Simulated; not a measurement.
# Lattice dynamics at Γ of CaMgF₄ (fluorite sites, P4/mmm)

Perturbation theory with PBEsol in a PAW code on the PBEsol cell, ground state and force constants on a 6×6×4 mesh. Values at 0 K without nuclear motion; spin polarisation is off, and the phase may be a hypothetical one.

The symmetry is P4/mmm (No. 123, tetragonal); a = 3.655 Å, c = 5.241 Å in the conventional setting, 11.67 Å³ an atom. Mg has 8 F at 2.20 Å; F has 2 Mg at 2.20 Å and 2 Ca at 2.30 Å; Ca has 8 F at 2.30 Å.

```cif
data_structure
_symmetry_space_group_name_H-M 'P 1'
_symmetry_Int_Tables_number 1
_cell_length_a 3.6546
_cell_length_b 3.6546
_cell_length_c 5.2412
_cell_angle_alpha 90.000
_cell_angle_beta 90.000
_cell_angle_gamma 90.000
_cell_volume 70.00
loop_
_atom_site_label
_atom_site_type_symbol
_atom_site_fract_x
_atom_site_fract_y
_atom_site_fract_z
_atom_site_occupancy
Mg1 Mg 0.00000 0.00000 0.00000 1
F1 F 0.00000 0.50000 0.76640 1
F2 F 0.00000 0.50000 0.23360 1
Ca1 Ca 0.50000 0.50000 0.50000 1
F3 F 0.50000 0.00000 0.23360 1
F4 F 0.50000 0.00000 0.76640 1
```

Optical modes without the longitudinal term:

| ω (cm⁻¹) | degeneracy | IR intensity, summed over the level ((D/Å)²/amu) |
| --- | --- | --- |
| 57 | 1 | 0.00 |
| 95 | 2 | 0.00 |
| 157 | 2 | 11.39 |
| 236 | 2 | 12.48 |
| 246 | 1 | 14.31 |
| 355 | 2 | 0.00 |
| 360 | 1 | 0.00 |
| 368 | 1 | 0.05 |
| 382 | 2 | 3.65 |
| 431 | 1 | 0.00 |

All optical modes at Γ are real, from 57 to 431 cm⁻¹ without the longitudinal term; this says nothing of other wave vectors. With the long-range field the highest mode reaches 502 cm⁻¹. Of the real levels 5 are infrared active, the strongest at 246 cm⁻¹.

ε∞: 2.27 along x and y, 2.29 along z. With the ions relaxed, ε⁰ is 13.1 along x and y, 9.5 along z. Born charges, averaged over directions: Mg +2.19, F -1.13, Ca +2.34 e. The program notes that the ground state's band table doesn't vouch for all the bands that the response reads.

For comparison, on the r2SCAN cell the mean ε∞ is 2.15 with r2SCAN (ground state on 6×6×4; least gap 7.15 eV).

Cost: 7 timed runs behind this needed 4.5 to 22 s of wall time each (median 8.6 s), on 2 threads of AMD EPYC 7R13 (Zen 3), plus one NVIDIA H100 GPU for 2 of the runs. Of these: PBE band structure (6 atoms), 4.5 s on 2 threads; r2SCAN single point (6 atoms), 6.7 s on 2 threads; PBE relaxation (6 atoms), 7.7 s on 2 threads; PBEsol relaxation (6 atoms), 8.6 s on 2 threads; r2SCAN relaxation (6 atoms), 15 s on 2 threads; PBEsol phonon run, 22 s on one NVIDIA H100 GPU, with 2 threads. The times give a sense of scale, and aren't a controlled comparison. The hosts were shared with other jobs. The program was a development build.
